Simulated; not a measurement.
Structure relaxation of Cr₃N

Computed with DFT PBE, scalar-relativistic, plane waves, PAW. Cutoff 420 eV, Γ-centred k mesh, Gaussian smearing, no spin polarisation in the final step.

A relaxed cell is given with its space group left out.

```xyz
8
Lattice="2.3346 1.3479 4.3364 -2.3346 1.3479 4.3364 0.0000 -2.6957 4.3364" Properties=species:S:1:pos:R:3 pbc="T T T"
Cr   -0.8074   -1.3479    5.4204
Cr    1.5710   -0.0253    5.4204
Cr   -0.7636    1.3731    5.4204
Cr    0.8074    1.3479    7.5886
Cr   -1.5710    0.0253    7.5886
Cr    0.7636   -1.3731    7.5886
N     0.0000    0.0000    6.5045
N     0.0000    0.0000    0.0000
```

Energies over the elements count from the elements' standard structures at the same level (N₂ as a molecule), with no empirical corrections.

(1) What space group does it have?

(2) How far does it lie from the elements in energy?

(3) Is it a metal?

## Answers

(1) R-3c (No. 167). Conventional cell: a = 4.669 Å, c = 13.009 Å. Cr is coordinated by 2 N at 1.91 Å; around N lie 6 Cr at 1.91 Å.

(2) -0.25 eV/atom.

(3) Yes, bands cross the Fermi level on the 12×12×12 mesh.

The final run used a 12×12×12 mesh on its 8-atom cell and 0.10 eV smearing. For metals, differences of a few meV/atom aren't resolved. The cell came from a trial start, so Cr₃N may not exist in this structure.

Cost: 3 runs of about 6.7 core-minutes in all, on Intel Xeon Platinum 8259CL (Skylake/Cascade Lake) (shared hosts).